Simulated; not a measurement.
Two states of LiMnO₂

```yaml
crystal:
  lattice:
    - [2.78224, 4.51148, 0.00000]
    - [2.78224, -4.51148, 0.00000]
    - [0.00000, 0.00000, 5.69835]
  atoms:
    - { symbol: Li, position: [0.25000, 0.00000, 0.12500] }
    - { symbol: Li, position: [0.75000, 0.50000, 0.12500] }
    - { symbol: Li, position: [0.25000, 0.50000, 0.87500] }
    - { symbol: Li, position: [0.75000, 0.00000, 0.87500] }
    - { symbol: Mn, position: [0.25000, 0.00000, 0.64300] }
    - { symbol: Mn, position: [0.75000, 0.50000, 0.64300] }
    - { symbol: Mn, position: [0.25000, 0.50000, 0.35700] }
    - { symbol: Mn, position: [0.75000, 0.00000, 0.35700] }
    - { symbol: O, position: [0.00000, 0.25000, 0.13600] }
    - { symbol: O, position: [0.50000, 0.75000, 0.13600] }
    - { symbol: O, position: [0.00000, 0.75000, 0.86400] }
    - { symbol: O, position: [0.50000, 0.25000, 0.86400] }
    - { symbol: O, position: [0.00000, 0.25000, 0.60000] }
    - { symbol: O, position: [0.50000, 0.75000, 0.60000] }
    - { symbol: O, position: [0.00000, 0.75000, 0.40000] }
    - { symbol: O, position: [0.50000, 0.25000, 0.40000] }
```

The numbers come from plane-wave PAW DFT: PBE, with U_eff = 5.15 eV on Mn d (all-electron-ortho-atomic projectors), 420 eV, 4×4×3 Γ-centred k points, fermi-dirac occupations (width 0.1 eV). Nothing was relaxed. The cell carries a charge of +2 e on a uniform background.

State A: Mn5 up, Mn6 up, Mn7 down, Mn8 down (collinear spin). State B: Mn5 up, Mn6 up, Mn7 up, Mn8 up (collinear spin).

Q: Compare the two self-consistent states.

A: State B is lower by 17.3 meV an atom at zero smearing.

| state | free energy (meV/atom) | largest moment in a small sphere (μB) | net moment (μB/cell) | gap on mesh (eV) | pressure (GPa) | largest force (eV/Å) |
| --- | --- | --- | --- | --- | --- | --- |
| A | 17.2 | 3.19 | 0.00 | metal | n/a | 0.33 |
| B | 0.0 | 3.21 | 14.00 | 0.09 (under the smearing) | n/a | 0.24 |

Origin: a known structure type with other elements, at an estimated volume, so it need not be a known compound. Caveats: another magnetic order, which this cell may not hold, can open a gap; the k mesh is coarse if the cell is a metal; charged cell with a uniform background.

Of two timed runs behind this (inputs of 16 atoms), the shorter needed 75 s of wall time and the longer 88 s, on 2 threads (processor not recorded). The program was a development build.
